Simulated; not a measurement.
K2S in the antifluorite structure, relaxed with r2SCAN in a plane-wave code. It is cubic, Fm-3m (No. 225); conventional cell a = 7.406 Å, 33.84 Å³ an atom. Around S lie 8 K at 3.21 Å; around K lie 4 S at 3.21 Å.

The axes x, y and z are those of this cell:
```yaml
crystal:
  lattice:
    - [0.00000, 3.70276, 3.70276]
    - [3.70276, 0.00000, 3.70276]
    - [3.70276, 3.70276, 0.00000]
  atoms:
    - { symbol: S, position: [0.00000, 0.00000, 0.00000] }
    - { symbol: K, position: [0.25000, 0.25000, 0.25000] }
    - { symbol: K, position: [0.75000, 0.75000, 0.75000] }
```

Unstrained: PBE gives an indirect gap of 2.381 eV, from X to Γ; the least direct gap is 2.577 eV at Γ. The r2SCAN gap is indirect, 2.754 eV (X to Γ), below the direct gap of 2.951 eV at Γ. The HSE06 gap is indirect, 3.309 eV (X to Γ), below the direct gap of 3.496 eV at Γ. Meshes: PBE 6×6×6, r2SCAN 6×6×6, HSE06 4×4×4. Strains are changes of length per length, and xy shears are angles. After each strain the atoms were relaxed again with r2SCAN within the symmetry that the strain leaves, so tilts or polar shifts that break it weren't tested; points keep the names that they have in the unstrained zone. No spin polarisation and no zero-point or thermal motion.

Problem. One strain changed the r2SCAN stress by xx -0.27, yy -0.27, zz -0.80 GPa (compression positive) and the gap by -0.078 eV (PBE), -0.077 eV (r2SCAN), -0.086 eV (HSE06). Which kind of strain was it, and roughly how large?

Solution. Uniaxial +2.31 % along z, other directions held. The pattern of the stress gives the kind; the size needs the stiffness, so it is an estimate.

Problem. Estimate what epitaxial -2.09 % in the plane normal to [111], free normal strain +1.90 % does to the gap.

Solution. PBE: the gap goes from 2.381 to 2.413 eV (+0.032 eV). r2SCAN: the gap goes from 2.754 to 2.785 eV (+0.031 eV). HSE06: the gap goes from 3.309 to 3.349 eV (+0.040 eV). The r2SCAN energy rises by 3.3 meV an atom.

Problem. Apply xy shear, engineering strain (angle) -2.71 %. How far does the gap move, against the unstrained cell?

Solution. PBE: the gap goes from 2.381 to 2.356 eV (-0.025 eV). r2SCAN: the gap goes from 2.754 to 2.729 eV (-0.025 eV). HSE06: the gap goes from 3.309 to 3.285 eV (-0.024 eV). The r2SCAN energy rises by 0.7 meV an atom.

The meshes of the hybrids are coarse, so their gaps aren't converged to the digits shown.

Wall-clock times with 3 atoms in the input: PBE single point (4 runs), 1.1 to 1.5 s each; r2SCAN single point (4 runs), 2.6 to 3.6 s each; HSE06 single point (4 runs), 22 to 40 s each. They ran on 2 to 4 threads (processor not recorded). Launch command of the longest: `dft run input.yaml --threads 2 --pin off --max-ram 2211MiB --backend cpu --events-out ev --progress --plain --runs-dir out`. This isn't a like-for-like benchmark. The program was a development build.
